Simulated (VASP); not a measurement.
# C: training a machine-learned force field on the fly

C, P6_3/mmc (no. 194), 32 atoms in the cell. PBE, on-the-fly training of a machine-learned force field; PAW potentials C (PBE set).

Ensemble: NpT.

## Input

INCAR.step1:
```
GGA = PE ; PREC = Normal
ENCUT = 520 ; EDIFF = 1E-5
NELM = 60 ; ALGO = Fast
LREAL = Auto ; LASPH = True
ISMEAR = -1 ; SIGMA = 0.06
ISYM = 0 ; LWAVE = False
LCHARG = False ; IBRION = 0
NSW = 4000 ; POTIM = 1.0
TEBEG = 210 ; TEEND = 910
MDALGO = 3 ; ISIF = 3
LANGEVIN_GAMMA = 10 ; LANGEVIN_GAMMA_L = 10
PMASS = 100 ; RANDOM_SEED = 513592 0 0
ML_LMLFF = True ; ML_MODE = train
KPAR = 8
```

INCAR.step2:
```
GGA = PE ; PREC = Normal
ENCUT = 520 ; EDIFF = 1E-5
NELM = 60 ; ALGO = Fast
LREAL = Auto ; LASPH = True
ISMEAR = -1 ; SIGMA = 0.06
ISYM = 0 ; LWAVE = False
LCHARG = False ; ML_LMLFF = True
ML_MODE = refit ; KPAR = 8
```

KPOINTS:
```
k-points
0
Gamma
  3 3 2
```

POSCAR:
```
C
1.0
    5.0442000000      0.0000000000      0.0000000000
    0.0000000000      4.3684053418      0.0000000000
    0.0000000000      0.0000000000      8.2372000000
C
32
Direct
    0.2500000000      0.1666666666      0.4687500000
    0.2500000000      0.1666666666      0.9687500000
    0.7500000000      0.1666666666      0.4687500000
    0.7500000000      0.1666666666      0.9687500000
    0.0000000001      0.6666666666      0.4687500000
    0.0000000001      0.6666666666      0.9687500000
    0.5000000000      0.6666666666      0.4687500000
    0.5000000000      0.6666666666      0.9687500000
    0.0000000000      0.3333333334      0.2187500000
    0.0000000000      0.3333333334      0.7187500000
    0.5000000000      0.3333333334      0.2187500000
    0.5000000000      0.3333333334      0.7187500000
    0.2499999999      0.8333333333      0.2187500000
    0.2499999999      0.8333333333      0.7187500000
    0.7500000000      0.8333333333      0.2187500000
    0.7500000000      0.8333333333      0.7187500000
    0.2500000000      0.1666666666      0.2812500000
    0.2500000000      0.1666666666      0.7812500000
    0.7500000000      0.1666666666      0.2812500000
    0.7500000000      0.1666666666      0.7812500000
    0.0000000001      0.6666666666      0.2812500000
    0.0000000001      0.6666666666      0.7812500000
    0.5000000000      0.6666666666      0.2812500000
    0.5000000000      0.6666666666      0.7812500000
    0.0000000000      0.3333333334      0.0312500000
    0.0000000000      0.3333333334      0.5312500000
    0.5000000000      0.3333333334      0.0312500000
    0.5000000000      0.3333333334      0.5312500000
    0.2499999999      0.8333333333      0.0312500000
    0.2499999999      0.8333333333      0.5312500000
    0.7500000000      0.8333333333      0.0312500000
    0.7500000000      0.8333333333      0.5312500000
```

Commands (each step's output is kept before the next begins):
```
cat potpaw_PBE.64/C/POTCAR > POTCAR
cp INCAR.step1 INCAR
mpirun -np 8 vasp_std > vasp.out
cp ML_ABN ../ML_AB1
cp ML_FFN ../ML_FFB
cp ML_ABN ML_AB
cp INCAR.step2 INCAR
mpirun -np 8 vasp_std > vasp.out
cp ML_FFN ../ML_FF
```

## Result

- Force error on the training data (eV/Å): 0.0583
- Energy error on the training data (eV/atom): 0.00077
- Steps with first-principles forces: 57
- Steps in all: 4000

Stages of the training:

| From (K) | To (K) | Steps | With first-principles forces | Force error (eV/Å) |
|---|---|---|---|---|
| 210 | 910 | 4000 | 57 | 0.0699 |

The force field was trained in 4000 steps, 57 of them with a first-principles calculation.

Limits: the cell is only 4.4 Å across, so each atom moves in step with near copies of itself.

VASP 6.6.1 took 690 s on 8 cores (Intel Xeon Platinum 8488C (Sapphire Rapids)), a shared host.
